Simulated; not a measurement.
Two states of MnSnF6

```
Sn Mn F
1.0
     2.67604    4.69017   -0.04707
    -2.53874    4.61090    0.01118
    -0.09650   -3.11841    4.56821
Sn Mn F
1 1 6
Cartesian
  0.1166 0.3266 0.0502
  -0.0372 3.1207 2.3580
  -0.7211 4.8418 1.3282
  -0.8942 1.4026 1.3370
  -0.2151 7.7770 1.0915
  0.9372 1.1625 3.5960
  1.1890 4.7303 3.2399
  0.4029 -1.2277 3.3717
```

Method: r2SCAN, with U_eff = 4.69 eV on Mn d (all-electron-ortho-atomic projectors); PAW, plane waves to 500 eV, 4×4×4 (shifted by 0, 0, 0.5 steps) mesh, fermi-dirac occupations (width 0.1 eV), atoms fixed.

State A: no moments (no spin polarisation). State B: Mn2 down (collinear spin).

Compare the two self-consistent states.

State B is lower by 790.2 meV an atom at zero smearing; in free energy at this smearing B lies -781.6 meV an atom from A.

```csv
state,free energy (meV/atom),largest moment in a small sphere (μB),net moment (μB/cell),gap on mesh (eV),pressure (GPa),largest force (eV/Å)
A,781.6,0.00,0.00,metal,-15.3,3.89
B,0.0,4.31,5.00,2.44,-11.7,3.97
```

Origin: a strained cell with displaced atoms, so it need not be a known compound. Caveats: an odd or shifted mesh can miss the band edges, so this level's true gap may be smaller; no spin-orbit coupling, which can shift this gap by tenths of an eV; atoms or cell far from equilibrium; odd electron count without spin polarisation, so a magnetic state may lie lower; the Fermi level lies in a narrow band between gaps, which spin or distortion may split; the k mesh is coarse if the cell is a metal.

Time and hardware: of two timed runs behind this (inputs of 8 atoms), the shorter took 2.1 min of wall time and the longer 2.4 min, on one thread (processor not recorded). The program was a development build.
